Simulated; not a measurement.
Computed with DFT PBE, scalar-relativistic, plane waves, PAW. Settings: cutoff 420 eV, Γ-centred meshes spaced at most about 0.3 Å⁻¹, and about 0.25 Å⁻¹ or finer for metals (2π included), Gaussian smearing. No spin polarisation.

Each guess is relaxed in cell and atoms at zero pressure, on a coarse mesh first where it starts far from rest and then on a converged one. The steps can't lower the symmetry of the start, but it can rise. Energies are static (0 K, no zero-point motion).

Two unrelaxed guesses for LiSi2N2:

A.

```cif
data_structure
_symmetry_space_group_name_H-M 'I4/mmm'
_symmetry_Int_Tables_number 139
_cell_length_a 3.8665
_cell_length_b 3.8665
_cell_length_c 9.3807
_cell_angle_alpha 90.000
_cell_angle_beta 90.000
_cell_angle_gamma 90.000
_cell_volume 140.24
loop_
_atom_site_label
_atom_site_type_symbol
_atom_site_symmetry_multiplicity
_atom_site_Wyckoff_symbol
_atom_site_fract_x
_atom_site_fract_y
_atom_site_fract_z
_atom_site_occupancy
Li1 Li 2 a 0.00000 0.00000 0.00000 1
Si1 Si 4 d 0.00000 0.50000 0.25000 1
N1 N 4 e 0.00000 0.00000 0.38600 1
```

B.

```cif
data_structure
_symmetry_space_group_name_H-M 'P4/mbm'
_symmetry_Int_Tables_number 127
_cell_length_a 6.3989
_cell_length_b 6.3989
_cell_length_c 3.2789
_cell_angle_alpha 90.000
_cell_angle_beta 90.000
_cell_angle_gamma 90.000
_cell_volume 134.26
loop_
_atom_site_label
_atom_site_type_symbol
_atom_site_symmetry_multiplicity
_atom_site_Wyckoff_symbol
_atom_site_fract_x
_atom_site_fract_y
_atom_site_fract_z
_atom_site_occupancy
Li1 Li 2 a 0.00000 0.00000 0.00000 1
Si1 Si 4 g 0.38273 0.88273 0.00000 1
N1 N 4 h 0.17838 0.67838 0.50000 1
```

**Question.** Which guess leads to the lower structure, and by how much?

**Answer.** B ends lower, by 203 meV/atom. A: I4/mmm at 14.0 Å³/atom → I4/mmm at 11.7 Å³/atom; B: P4/mbm at 13.4 Å³/atom → P4/mbm at 14.1 Å³/atom. The shortest distance is 1.92 Å (Si–N) in the end of A and 1.70 Å (Si–N) in the end of B. The end of B holds Si–Si pairs (shortest 2.26 Å); in the end of A the shortest Si–Si distance is 2.72 Å, near bonding range too. End of A. Conventional cell: a = 3.848 Å, c = 7.912 Å. Around Li lie 2 N at 1.99 Å; around Si lie 4 N at 1.92 Å; N has 4 Si at 1.92 Å and 1 Li at 1.99 Å. End of B. Conventional cell: a = 6.935 Å, c = 2.935 Å. Around Li lie 4 Si at 2.79 Å, 8 N at 2.90 Å and 2 Li at 2.94 Å; around Si lie 2 N at 1.70 Å, 1 Si at 2.26 Å and 2 Li at 2.79 Å; N has 2 Si at 1.70 Å and 4 Li at 2.90 Å.

Ends held by symmetry can be saddle points. Neither end is the lowest form computed: that has space group Pm (No. 6) and lies 0.47 eV/atom below the better end. In I4/mmm an odd number of electrons in the primitive cell allows no gap without spin; a larger cell or a magnetic state could open one. Some structure types and database cells were kept out of the candidates from the start, so a known form may be missing.
